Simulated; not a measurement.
An ordered 8-atom cell of La3InN4 on the wurtzite lattice (Pm), relaxed with r2SCAN. The symmetry is Pm (No. 6, monoclinic); conventional cell a = 5.817 Å, b = 3.961 Å, c = 7.008 Å, β = 90.1°, 20.18 Å³ an atom. In has 4 N at 2.17–2.31 Å; La has 4 N at 2.41–2.50 Å; La has 4 N at 2.36–2.51 Å; La has 4 N at 2.36–2.50 Å; N has 1 In at 2.17 Å and 3 La at 2.36 Å; N has 4 La at 2.39–2.43 Å; N has 2 In at 2.31 Å and 2 La at 2.50–2.51 Å; N has 1 In at 2.22 Å and 3 La at 2.41–2.50 Å.

```
In La N
1.0
     5.81714    0.00000    0.00396
     0.00000    3.96087    0.00000
     0.00436    0.00000    7.00820
In La N
1 3 4
Direct
  0.01296 0.00000 0.65978
  0.01593 0.50000 0.16398
  0.52736 0.50000 0.82683
  0.51945 0.00000 0.34844
  0.64020 0.00000 0.66951
  0.59793 0.50000 0.16798
  0.09645 0.50000 0.81388
  0.08972 0.00000 0.34959
```

4 runs of a PAW code on this cell differ in the functional (and in the settings that go with it). Levels are in eV from each run's valence top; v1 is the last filled band, c1 the first empty one.

Run A, mean stress -0.8 GPa (compression positive):
```
point     v2     v1    c1    c2
    Γ  -0.71  -0.28  2.28  3.96
    Z  -0.68  -0.26  4.06  4.26
    D  -0.48   0.00  3.63  4.12
```

Run B, mean stress 0.0 GPa (compression positive):
```
point     v2     v1    c1    c2
    Γ  -0.72  -0.31  0.92  2.47
    Z  -0.72  -0.24  2.53  2.77
    D  -0.53   0.00  2.11  2.65
```

Run C, mean stress +1.1 GPa (compression positive):
```
point     v2     v1    c1    c2
    Γ  -0.71  -0.31  0.66  2.17
    Z  -0.70  -0.23  2.24  2.45
    D  -0.53   0.00  1.83  2.35
```

Run D, mean stress -0.9 GPa (compression positive):
```
point     v2     v1    c1    c2
    Γ  -0.71  -0.28  1.60  3.24
    Z  -0.69  -0.26  3.33  3.53
    D  -0.49   0.00  2.91  3.40
```

**Question.** Match the runs to PBE, r2SCAN, HSE06, PBE0.

**Answer.** A is PBE0, B is r2SCAN, C is PBE, D is HSE06. In order of the gap: PBE 0.66, r2SCAN 0.92, HSE06 1.60, PBE0 2.28 eV. The stress vanishes for r2SCAN, which relaxed the cell.

All values are calculated for a non-magnetic cell, which may be hypothetical.

Spin-orbit coupling is left out, which matters wherever the heavy atoms make up the band edges.

The stress of a hybrid is loosely converged in these runs.

The meshes of the hybrids are coarse, so their gaps aren't converged to the digits shown.

Wall-clock times with 8 atoms in the input: r2SCAN single point, 19 s; PBE band structure, 20 s; r2SCAN relaxation, 84 s; PBE relaxation, 89 s; PBE0 single point, 2.7 min; HSE06 single point, 2.8 min. They ran on 4 threads of Arm Neoverse V2. Launch command: `dft run input.yaml --threads 4 --pin off --max-ram 6451MiB --backend cpu --events-out ev --progress --plain --runs-dir out`. The times give a sense of scale, and aren't a controlled comparison. The hosts were shared, so the times are rough. The program was a development build.
